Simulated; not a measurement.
# Polymorphs of Rb3S

These are results of DFT PBE, scalar-relativistic, plane waves, PAW, not measurements. Settings: cutoff 420 eV, Γ-centred meshes spaced at most about 0.3 Å⁻¹, and about 0.25 Å⁻¹ or finer for metals (2π included), Gaussian smearing. No spin polarisation.

The zero of energy is the elements' standard structures at the same level; no fitted shifts are applied.

These are static total energies at zero pressure. Larger cells and other orderings weren't all tried, so the list isn't exhaustive. In Pm-3m, I4/mmm, Fm-3m an odd number of electrons in the primitive cell allows no gap without spin; a larger cell or a magnetic state could open one. A magnetic state wasn't ruled out in cells without spin, among them Pm-3m, I4/mmm, Fm-3m. The reference form of S is held partly by dispersion forces, which this level lacks.

Invented guesses were relaxed alike, and ends that match in structure were merged. ΔE counts from the first row. Coordination counts Rb atoms around S (those within 1.25 times the shortest such distance or 1.15 times the sum of covalent radii; a plus sign parts nearer from farther groups; the shortest distance is added where it is long for a bond). The ends were matched against large subsets of the Crystallography Open Database and the Materials Project, so a missing match doesn't prove that a structure is unreported.

```json
{"#": "1", "reached from": "Cu3Pd type (P4/mmm), changed on relaxing", "type and space group": "Pm-3m (No. 221)", "atoms": "4", "Å³/atom": "40.3", "coordination": "S 12 from 3.8 Å", "ΔE (meV/atom)": "0", "gap on mesh (eV)": "0.00", "in databases": "no match"}
{"#": "2", "reached from": "Na3Tl type (I4/mmm)", "type and space group": "I4/mmm (No. 139)", "atoms": "4", "Å³/atom": "42.2", "coordination": "S 12 from 3.9 Å", "ΔE (meV/atom)": "82", "gap on mesh (eV)": "0.00", "in databases": "no match"}
{"#": "3", "reached from": "anti-BiF3 (D0_3) type (Fm-3m)", "type and space group": "BiF3 (D0_3), Fm-3m (No. 225)", "atoms": "4", "Å³/atom": "44.6", "coordination": "S 8+6 from 3.9 Å", "ΔE (meV/atom)": "117", "gap on mesh (eV)": "0.00", "in databases": "no match"}
```

The lowest: Space group Pm-3m (No. 221), cubic, a = 5.441 Å. Around Rb lie 4 S at 3.85 Å and 8 Rb at 3.85 Å; S is surrounded by 12 Rb at 3.85 Å. Its energy over the elements is −0.44 eV/atom. It lies below the elements, which doesn't yet make it stable against other compounds or structures. An observed structure of this formula, if there is one, may be missing.

```cif
data_structure
_symmetry_space_group_name_H-M 'Pm-3m'
_symmetry_Int_Tables_number 221
_cell_length_a 5.4409
_cell_length_b 5.4409
_cell_length_c 5.4409
_cell_angle_alpha 90.000
_cell_angle_beta 90.000
_cell_angle_gamma 90.000
_cell_volume 161.07
loop_
_atom_site_label
_atom_site_type_symbol
_atom_site_symmetry_multiplicity
_atom_site_Wyckoff_symbol
_atom_site_fract_x
_atom_site_fract_y
_atom_site_fract_z
_atom_site_occupancy
Rb1 Rb 3 c 0.00000 0.50000 0.50000 1
S1 S 1 a 0.00000 0.00000 0.00000 1
```

The second: Space group I4/mmm (No. 139), tetragonal, a = 5.472 Å, c = 11.265 Å. Around Rb on a site of symmetry -4m2 lie 8 Rb at 3.87–3.93 Å and 4 S at 3.93 Å; around Rb on a site of symmetry 4/mmm lie 4 S at 3.87 Å and 8 Rb at 3.93 Å; S has 12 Rb at 3.87–3.93 Å. Counting Rb atoms around S, the first has S 12 from 3.8 Å and the second has S 12 from 3.9 Å. Cells relaxed within their symmetry can be saddle points.

```
Rb S
1.0
    -2.73618    2.73618    5.63261
     2.73618   -2.73618    5.63261
     2.73618    2.73618   -5.63261
Rb S
3 1
Direct
  0.75000 0.25000 0.50000
  0.25000 0.75000 0.50000
  0.50000 0.50000 0.00000
  0.00000 0.00000 0.00000
```

Some structure types and database cells were kept out of the candidates from the start, so a known form may be missing.
